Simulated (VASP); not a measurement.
# GdS (Fm-3m) in VASP: notebook, part 2 of 2

VASP 6.6.1.

## 4. Single point, r2SCAN+U, collinear spin, ferromagnetic start

The input, INCAR:

```
SYSTEM = GdS
ALGO = Normal ; EDIFF = 1E-6
ENCUT = 520 ; ISIF = 2
ISMEAR = 0 ; ISPIN = 2
LASPH = .TRUE. ; LCHARG = .FALSE.
LDAU = .TRUE. ; LDAUJ = 0 0
LDAUL = 3 -1 ; LDAUPRINT = 1
LDAUTYPE = 2 ; LDAUU = 5 0
LMAXMIX = 6 ; LMIXTAU = .TRUE.
LORBIT = 11 ; LREAL = .FALSE.
LWAVE = .FALSE. ; MAGMOM = 7 0
METAGGA = R2SCAN ; NBANDS = 23
NELM = 120 ; PREC = Accurate
SIGMA = 0.05
```

The input, KPOINTS:

```
k-points
0
G
  6 6 6
  0 0 0
```

The input, POSCAR:

```
GdS
1.0
    0.0000000000      2.8064641100      2.8064641100
    2.8064641100      0.0000000000      2.8064641100
    2.8064641100      2.8064641100      0.0000000000
Gd S
1 1
Direct
    0.5000000000      0.5000000000      0.5000000000
    0.0000000000      0.0000000000      0.0000000000
```

Potentials or basis: VASP PAW PBE potentials, release 64 (Gd, S).

Started as:

```sh
$ cat potpaw_PBE.64/Gd/POTCAR potpaw_PBE.64/S/POTCAR > POTCAR
$ mpirun -np 1 vasp_std > vasp.out
```

OUTCAR:

```text
SYSTEM = GdS
   EDIFF = 1E-6
   ENCUT = 520
   ISIF = 2
   ISMEAR = 0
   ISPIN = 2
   LASPH = .TRUE.
   LORBIT = 11
   LREAL = .FALSE.
   METAGGA = R2SCAN
   NELM = 120
   PREC = Accurate

 ion  position               nearest neighbor table
   1  0.500  0.500  0.500-   2 2.81   2 2.81   2 2.81   2 2.81   2 2.81   2 2.81
   2  0.000  0.000  0.000-   1 2.81   1 2.81   1 2.81   1 2.81   1 2.81   1 2.81

  LATTYP: Found a face centered cubic cell.
 ALAT       =     5.6129282200

  Lattice vectors:

 A1 = (   0.0000000000,   2.8064641100,   2.8064641100)
 A2 = (   2.8064641100,   0.0000000000,   2.8064641100)
 A3 = (   2.8064641100,   2.8064641100,   0.0000000000)

Analysis of symmetry for initial positions (statically):
=====================================================================
 Subroutine PRICEL returns:
 Original cell was already a primitive cell.

 Routine SETGRP: Setting up the symmetry group for a
 face centered cubic supercell.

 Subroutine GETGRP returns: Found 48 space group operations
 (whereof 48 operations were pure point group operations)
 out of a pool of 48 trial point group operations.

The static configuration has the point symmetry O_h .

Analysis of symmetry for dynamics (positions and initial velocities):
=====================================================================
 Subroutine PRICEL returns:
 Original cell was already a primitive cell.

 Routine SETGRP: Setting up the symmetry group for a
 face centered cubic supercell.

 Subroutine GETGRP returns: Found 48 space group operations
 (whereof 48 operations were pure point group operations)
 out of a pool of 48 trial point group operations.

The dynamic configuration has the point symmetry O_h .

Analysis of structural, dynamic, and magnetic symmetry:
=====================================================================
 Subroutine PRICEL returns:
 Original cell was already a primitive cell.

[... 198 lines left out ...]
  ext. energy  EPLUGINS =         0.00000000
  ---------------------------------------------------
  free energy    TOTEN  =       -53.30162747 eV

  energy without entropy =      -53.30059541  energy(sigma->0) =      -53.30111144

 E-fermi :   6.4947     XC(G=0): -11.2127

 val. band max:        6.3012556573   @ k =   0.5000   0.3333   0.1667
 cond. band min:       6.5002495998   @ k =   0.1667   0.0000   0.0000
 fundamental gap:      0.1989939425
 Fermi energy:         6.4946948723

 spin component 1

 k-point     1 :       0.0000    0.0000    0.0000
  band No.  band energies     occupation
      1     -41.6624      1.00000
      2     -18.2476      1.00000
      3     -18.2475      1.00000
      4     -18.2475      1.00000
      5      -9.3617      1.00000
      6      -2.6205      1.00000
[... 405 lines left out ...]
     22      14.2141      0.00000
     23      16.0837      0.00000
 Fermi energy:         6.4946948723

 spin component 2

 k-point     1 :       0.0000    0.0000    0.0000
  band No.  band energies     occupation
      1     -37.8833      1.00000
      2     -15.6535      1.00000
      3     -15.6534      1.00000
      4     -15.6534      1.00000
      5      -9.3379      1.00000
      6       2.5010      1.00000
[... 405 lines left out ...]
     22      15.1092      0.00000
     23      17.1586      0.00000

------------------------ aborting loop because EDIFF is reached ----------------------------------------

  FORCE on cell =-STRESS in cart. coord.  units (eV):
  Direction    XX          YY          ZZ          XY          YZ          ZX
  --------------------------------------------------------------------------------------
  -------------------------------------------------------------------------------------
  Total       -0.2463017     -0.2463017     -0.2463017      0.0000000     -0.0000000      0.0000000
  in kB       -8.9262586     -8.9262586     -8.9262586      0.0000000     -0.0000000      0.0000000
  external PRESSURE =      -8.9262586 kB  Pullay stress =       0.0000000 kB

 VOLUME and BASIS-vectors are now :
 -----------------------------------------------------------------------------
  energy-cutoff  :      520.00
  volume of cell :       44.21
      direct lattice vectors                 reciprocal lattice vectors
     0.000000000  2.806464110  2.806464110    -0.178160126  0.178160126  0.178160126
     2.806464110  0.000000000  2.806464110     0.178160126 -0.178160126  0.178160126
     2.806464110  2.806464110  0.000000000     0.178160126  0.178160126 -0.178160126

 POSITION                                       TOTAL-FORCE (eV/Angst)
 -----------------------------------------------------------------------------------
      2.80646      2.80646      2.80646        -0.000000      0.000000      0.000000
      0.00000      0.00000      0.00000         0.000000      0.000000     -0.000000
 -----------------------------------------------------------------------------------
    total drift:                                0.000000     -0.000000      0.000000

  FREE ENERGIE OF THE ION-ELECTRON SYSTEM (eV)
  ---------------------------------------------------
  free  energy   TOTEN  =       -53.3016274698 eV

  energy  without entropy=      -53.3005954103  energy(sigma->0) =      -53.30111144

 total charge

# of ion       s       p       d       f       tot
--------------------------------------------------
    1        2.019   5.640   0.587   6.967  15.213
    2        1.302   2.489   0.000   0.000   3.791
--------------------------------------------------
tot          3.321   8.129   0.587   6.967  19.004

 magnetization (x)

# of ion       s       p       d       f       tot
--------------------------------------------------
    1       -0.015  -0.140   0.085   6.903   6.834
    2       -0.007  -0.051   0.000   0.000  -0.058
--------------------------------------------------
tot         -0.022  -0.191   0.085   6.903   6.776
```

OSZICAR:

```text
N       E                     dE             d eps       ncg     rms          rms(c)
DAV:   1     0.114441560575E+03    0.11444E+03   -0.85027E+03  2074   0.496E+03
DAV:   2    -0.324388488724E+02   -0.14688E+03   -0.13050E+03  2069   0.492E+02
DAV:   3    -0.522711060722E+02   -0.19832E+02   -0.19539E+02  2492   0.113E+02
[... 11 lines left out ...]
DAV:  15    -0.533015251207E+02   -0.29039E-03   -0.10409E-03  2563   0.224E-01    0.157E+00
DAV:  16    -0.533015877431E+02   -0.62622E-04   -0.12022E-04  2343   0.154E-01    0.784E-01
DAV:  17    -0.533016209298E+02   -0.33187E-04   -0.10130E-04  2548   0.198E-01    0.233E-01
DAV:  18    -0.533016231889E+02   -0.22591E-05   -0.25598E-05  2479   0.909E-02    0.875E-02
DAV:  19    -0.533016275368E+02   -0.43479E-05   -0.36353E-06  2159   0.151E-02    0.101E-01
DAV:  20    -0.533016274698E+02    0.66994E-07   -0.11548E-06  1485   0.338E-02
   1 F= -.53301627E+02 E0= -.53301111E+02  d E =-.103206E-02  mag=     7.0833
```

stdout:

```text
POSCAR found type information on POSCAR GdS
 POSCAR found :  2 types and       2 ions
 scaLAPACK will be used
 -----------------------------------------------------------------------------
|                                                                             |
|                                                                             |
|     You enforced a specific xc type in the INCAR file but a different       |
|     I HOPE YOU KNOW WHAT YOU ARE DOING!                                     |
|                                                                             |
 -----------------------------------------------------------------------------

 LDA part: xc-table for (None), standard interpolation
 POSCAR, INCAR and KPOINTS ok, starting setup
 FFT: planning ... GRIDC
 FFT: planning ... GRID_SOFT
 FFT: planning ... GRID
 WAVECAR not read
 entering main loop
```

Wall time 4.7 min (1 thread of AMD EPYC 7R43 (Zen 3), shared host); peak memory 0.18 GiB.

Results:

```yaml
Free_energy: -53.3016 eV
Pressure: -0.9 GPa
Band_gap_on_the_k_mesh: none (metal or under the smearing width)
Net_moment: 7.08 μB per cell
Site_moments: Gd +6.83; S -0.06 μB
Valence_electrons_inside_the_program's_atomic_spheres: Gd 15.21; S 3.79
```

Levels at points of the mesh, in eV from the Fermi level:
Spin up:
```
           k point  band 13  band 14  band 15  band 16  band 17  band 18  band 19  band 20
(0.00, 0.00, 0.00)    -3.71    -3.71    -3.71    -0.53    -0.53    -0.53     0.36     0.36
(0.50, 0.00, 0.00)    -7.49    -5.76    -5.76     2.25     2.36     2.43     2.43     6.15
(0.50, 0.50, 0.00)    -5.78    -4.40    -4.40    -2.60     1.62     2.98     3.47     3.47
```
Spin down:
| k point | band 6 | band 7 | band 8 | band 9 | band 10 | band 11 |
| --- | --- | --- | --- | --- | --- | --- |
| (0.00, 0.00, 0.00) | -3.99 | -3.99 | -3.99 | 0.20 | 0.20 | 0.20 |
| (0.50, 0.00, 0.00) | -7.27 | -5.64 | -5.64 | 1.71 | 2.68 | 2.68 |
| (0.50, 0.50, 0.00) | -5.46 | -4.43 | -4.43 | -2.10 | 2.59 | 2.86 |

Eigenvalues of the final occupation matrices:
| site | spin | trace | eigenvalues |
| --- | --- | --- | --- |
| site 1 f | 1 | 6.94 | 0.99 0.99 0.99 0.99 0.99 0.99 0.99 |
| site 1 f | 2 | 0.03 | 0.00 0.00 0.00 0.00 0.01 0.01 0.01 |

Caveat: the PAW data sets were made with another functional, which shifts forces and pressure a little; spin-orbit coupling is left out, which moves the levels of the heavy elements; a cell with one magnetic atom can't hold antiferromagnetic order, which such compounds often take. The state reached can hang on the start; a lower one may exist.

## 5. Overview

```csv
spin,U,fixed moment (μB),gap on the mesh (eV),pressure (GPa),moment (μB)
"collinear, random start",Gd f U = 4 eV,-,none,-1.0,7.08
"collinear, ferromagnetic start",Gd f U = 4 eV,2,-,1.8,2.00
"collinear, ferromagnetic start",Gd f U = 5 eV,-,none,-0.9,7.08
```

Alike in all rows: task single point; level r2SCAN+U; potentials or basis VASP PAW PBE potentials, release 64 (Gd, S); cell as given; k mesh 6 × 6 × 6; cutoff (eV) 520; smearing gaussian 0.05 eV.

Caveats: the PAW data sets were made with another functional, which shifts forces and pressure a little; spin-orbit coupling is left out, which moves the levels of the heavy elements; a cell with one magnetic atom can't hold antiferromagnetic order, which such compounds often take; the moment is held away from its start (some runs); the total moment is fixed, so each spin has its own Fermi level (some runs).

Absolute energies hang on the potentials; compare differences alone.
